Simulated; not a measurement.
## Pb, all-electron reference calculation

This is elemental Pb built from the fcc lattice (four-atom cell) and then distorted, expanded.

PBE on LAPW, all electrons: scalar relativity, no spin–orbit coupling, point nuclei. Brillouin zone: 2×2×2 (half-step shift), Fermi–Dirac smearing of 0.15 eV; a denser mesh would shift the values. In metals such a mesh can move stress, forces and moments by their own size. The run is spin-unpolarised.

```
Pb
1.0
     5.57498   -0.05420   -0.03612
    -0.05420    5.39615    0.04093
    -0.03612    0.04093    5.33156
Pb
4
Direct
  0.55639 0.03233 0.25948
  0.54266 0.53501 0.68624
  0.02314 0.04759 0.73441
  0.02997 0.53567 0.18541
```

**Question.** Predict the output of the run.

**Answer.** 
Forces (eV/Å): Pb1 (0.415, 0.004, 0.141); Pb2 (0.264, -0.026, -0.145); Pb3 (-0.349, 0.104, 0.110); Pb4 (-0.330, -0.082, -0.106).

Stress (GPa; xx, yy, zz, yz, xz, xy; compression positive): -2.54, -5.87, -3.88, 0.35, -0.15, -0.30.

The all-electron free energy E − TS (its zero hangs on the relativistic scheme and nucleus) is -2272900.673 eV and the pressure is -4.10 GPa. The largest force is 0.438 eV/Å.
